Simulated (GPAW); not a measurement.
Runs of GPAW 26.7.0 on CuO. It takes space group P-6m2 (No. 187, hexagonal). The conventional cell has a = 2.836 Å, b = 2.836 Å, c = 2.768 Å, α = 90.00°, β = 90.00°, γ = 120.00°. Around Cu (site symmetry -6m2) lie 6 O at 2.14 Å. O (site symmetry -6m2) is surrounded by 6 Cu at 2.14 Å. Measurements of this composition are mostly on another form, of space group No. 15.

```tsv
task	level	potentials or basis	cell	k mesh	band path	band points	optimizer	fmax	max steps	gap on the mesh (eV)	pressure (GPa)	relaxed volume (Å³/atom)
band structure	SCAN	GPAW PAW data sets (gpaw-data 1.2.1), pw	as given	8 × 8 × 7	GMKGALHA,LM,KH	60	-	-	-	-	-7.2	-
band structure	PBEsol	PAW data sets generated in the run's folder for this functional, pw	as given	8 × 8 × 7	GMKGALHA,LM,KH	60	-	-	-	-	(a)	-
relaxation of cell and atoms	LDA	the program's PAW data sets (release 1.2.1) made for this functional, pw	relaxed	8 × 8 × 7	-	-	BFGS	0.01 eV/Å	60	none	-0.1	8.93
band structure	LDA	PAW data sets generated in the run's folder for this functional, pw	as given	11 × 11 × 10	GMKGALHA,LM,KH	60	-	-	-	-	(b)	-
band structure	revPBE	the program's PAW data sets (release 1.2.1) made for this functional, pw	as given	8 × 8 × 7	GMKGALHA,LM,KH	60	-	-	-	-	5.1	-
band structure	PW91	PAW data sets generated in the run's folder for this functional, pw	as given	8 × 8 × 7	GMKGALHA,LM,KH	60	-	-	-	-	0.1	-
relaxation of cell and atoms	PBE+D4	GPAW PAW data sets (gpaw-data 1.2.1), pw	relaxed	8 × 8 × 7	-	-	FIRE	0.01 eV/Å	100	none	0.0	9.52
```

Alike in all rows: no spin polarisation; cutoff (eV) 800; smearing fermi-dirac 0.05 eV.

Fill in the values left out.

(a) -7.7; (b) -15.5.

Caveats: with this Cu data set, volumes or pressures lay over 1.5 % or 2 GPa off other programs in two to four cells of ten; an odd number of electrons without spin polarisation forces a metal; a magnetic or distorted state may lie lower; the run has no spin polarisation; semilocal functionals often make such compounds metallic where correlation or magnetic order opens a gap, which also shifts bond lengths; the real-space grid changes only in steps as the cell moves (some runs); the PAW data sets were made with another functional, which shifts forces and pressure a little (some runs).

A k mesh can miss the band edges.

A gap of «none» marks a metal or a gap under the smearing width.

Not every run made on this cell is shown here.

Wall times with 2 atoms in the input: revPBE band structure, 42 s; PBEsol band structure, 51 s; PW91 band structure, 52 s; LDA band structure, 74 s; SCAN band structure, 93 s; LDA cell relaxation, 95 s; PBE+D4 cell relaxation, 9.5 min. They ran on one thread of Arm Neoverse V1 or Intel Xeon Platinum 8259CL (Skylake/Cascade Lake). Each time covers all that its run computed. The hosts were shared with other jobs.
